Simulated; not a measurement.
## Charge transition levels of V started on a Mg site in rocksalt MgO

Supercell of 64 atoms (a = 8.429 Å, b = 8.429 Å, c = 8.429 Å, α = 90.00°, β = 90.00°, γ = 90.00°), the single k point (¼, ¼, ¼) without its symmetry partners, the program with PAW and plane waves, without spin–orbit coupling. Each charge state was relaxed with PBEsol; where several starts ran, each row takes the lowest. The valence top and gap of the host come from its small cell on a dense mesh, with the band extrema sought between the mesh points, lined up by the mean potential. Energies hold the monopole and alignment terms (assumed dielectric constant 9.8) and put the Fermi level at the host's valence top.

PBEsol (host gap 4.62 eV):

| charge | energy less that of q = +3 (eV) | moment (μB) | nearest atoms to the placed atom or the middle of the vacant sites (Å) |
| --- | --- | --- | --- |
| +3 | 0.000 | 0 (no spin) | O 1.91, O 1.91, O 1.91, O 1.91, O 1.91, O 1.91 |
| +2 | 0.333 | 1.0 | O 1.91, O 1.91, O 1.99, O 2.00, O 2.00, O 2.00 |
| +1 | 1.783 | 2.0 | O 2.04, O 2.04, O 2.05, O 2.05, O 2.05, O 2.05 |
| 0 | 4.706 | 3.0 | O 2.13, O 2.13, O 2.13, O 2.13, O 2.13, O 2.13 |
| −1* | 10.404 | 4.0 | O 2.13, O 2.13, O 2.13, O 2.13, O 2.13, O 2.13 |

**Question.** Where do the PBEsol transition levels lie? A level (q/q′) is [E(q′) − E(q)]/(q − q′).

**Answer.** Among the charges computed, from the valence top: (+3/+2) at 0.33 eV; (+2/+1) at 1.45 eV; (+1/0) at 2.92 eV; (0/−1) at 5.70 eV (with a starred state), above the gap.

* the charge sits partly or wholly in a band of the host, so this cell can't place a level with this state, and a match or miss with it says little.

A level within a few tenths of an eV of an edge may be shallow, or near the edge only because that functional's gap is too small. A cell of this size at one k point can't place a shallow carrier.

Semilocal functionals tend to spread a hole or an electron that a hybrid traps.

Each state relaxed from few starts and may have missed a lower structure; the structure can change with the charge, also beyond the atoms listed.

By PBEsol the host's top filled band at this k point lies 0.10 eV below the valence top and its lowest empty band 0.92 eV above the conduction edge. A charge in those bands shifts the levels by as much, and the point-charge term doesn't apply to it.

A level outside the gap means that one of its two charge states isn't stable for a Fermi level in the gap, in this cell.

Vanadium on the Mg site acts as a deep donor with several charge states. The moments of 3.0, 2.0 and 1.0 μB for charges 0, +1 and +2 fit high-spin d³, d² and d¹, that is V²⁺, V³⁺ and V⁴⁺, with the electrons leaving the t2g shell one by one. Each electron added to this compact shell meets the repulsion of those already there, so the (+1/0) level at 2.92 eV lies well above (+2/+1) at 1.45 eV. Outward relaxation of the oxygens partly offsets this cost: the V–O distances grow from 2.04–2.05 Å in V³⁺ to 2.13 Å in V²⁺, as the weaker attraction of the less charged ion would suggest. The uneven distances at +2 may reflect a Jahn–Teller distortion of the d¹ ion, an off-centre shift, or both.

The two deep levels agree with the well-known occurrence of both V²⁺ and V³⁺ in MgO. V⁵⁺ would need a Fermi level close to the valence band, so its place in the gap remains tentative. Without formation energies, nothing follows about vanadium's solubility or its preference for this site.

Time and hardware: 10 of the runs behind this took 0.5 to 16 s of wall time each (median 4.4 s), on 7 to 8 threads of Arm Neoverse V2 (where recorded), plus one NVIDIA GB200 or GB300 GPU for 8 of the runs. Of these: PBEsol single point (5 runs), 0.5 to 16 s each on 7 to 8 threads, plus one NVIDIA GB300 GPU for 3 of the runs; PBEsol relaxation (4 runs, 64 atoms), 4.2 to 8.5 s each on one NVIDIA GB200 GPU, with 8 threads. This isn't a like-for-like benchmark. Some machines were shared with other jobs. The program was a development build.
